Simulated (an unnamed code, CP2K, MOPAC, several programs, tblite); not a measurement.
Energy against volume for Zn4SO3, ordered on the rocksalt lattice (Pm-3m) with 8 atoms a cell, at fixed shape and fractional coordinates, computed by several methods (PBE and r2SCAN, where shown, with plane waves in the unnamed code); the cell shown is that of r2SCAN. The symmetry is Pm-3m (No. 221, cubic); a = 4.498 Å in the conventional setting, 11.38 Å³ an atom. O is surrounded by 6 Zn at 2.25 Å; Zn is surrounded by 4 O at 2.25 Å and 2 S at 2.25 Å; S is surrounded by 6 Zn at 2.25 Å; Zn is surrounded by 6 O at 2.25 Å. No spin polarisation and no zero-point or thermal motion; the cell was built from a prototype and may be hypothetical. Energies count from each curve's lowest point; fits are third-order Birch-Murnaghan.

```
O Zn S
1.0
     4.49845    0.00000    0.00000
     0.00000    4.49845    0.00000
     0.00000    0.00000    4.49845
O Zn S
3 4 1
Direct
  0.50000 0.00000 0.00000
  0.00000 0.50000 0.00000
  0.00000 0.00000 0.50000
  0.00000 0.50000 0.50000
  0.50000 0.00000 0.50000
  0.50000 0.50000 0.00000
  0.00000 0.00000 0.00000
  0.50000 0.50000 0.50000
```

GFN2-xTB (tblite), on the shape of the cell shown, as a cluster of 64 atoms at the zone centre:
```
V (Å³/atom)  E (meV/atom)
     10.013          0.00
     10.696          6.18
     11.379         37.70
     12.062         94.23
     12.744        164.97
```
This method gives a far smaller gap than DFT in a full basis, or none.
The lowest point is an end point, so the minimum isn't bracketed.

PBE/SZV (CP2K), on the shape of the cell shown:
```csv
V (Å³/atom),E (meV/atom)
10.013,286.65
10.696,128.71
11.379,39.95
12.062,1.50
12.744,0.00
```
The lowest point is an end point, so the minimum isn't bracketed.

PM7 (MOPAC), on the shape of the cell shown, as a cluster of 64 atoms at the zone centre:
```tsv
V (Å³/atom)	E (meV/atom)
10.013	553.55
10.696	253.91
11.379	81.12
12.062	1.92
12.744	0.00
```
The lowest point is an end point, so the minimum isn't bracketed.

Q: PBE, on the shape of its own relaxed cell, gives
```
V (Å³/atom)  E (meV/atom)
     11.121         19.64
     11.476          4.56
     11.831          0.00
     12.186          4.29
     12.541         16.11
```
What equilibrium volume and bulk modulus follow?

A: V₀ = 11.83 Å³ an atom and B₀ = 133 GPa.

PBE/DZVP (CP2K), on the shape of the cell shown:
```
V (Å³/atom)  E (meV/atom)
     10.013        174.73
     10.696         63.91
     11.379         10.96
     12.062          0.00
     12.744         19.59
```
V₀ = 11.93 Å³ an atom and B₀ = 132 GPa.

Wall time of the runs: PBE single point in the unnamed code (5 runs, 8 atoms), 4.5 to 5.3 s each on 2 threads. They ran on Arm Neoverse N1. The hosts were shared with other jobs. The unnamed code was a development build.
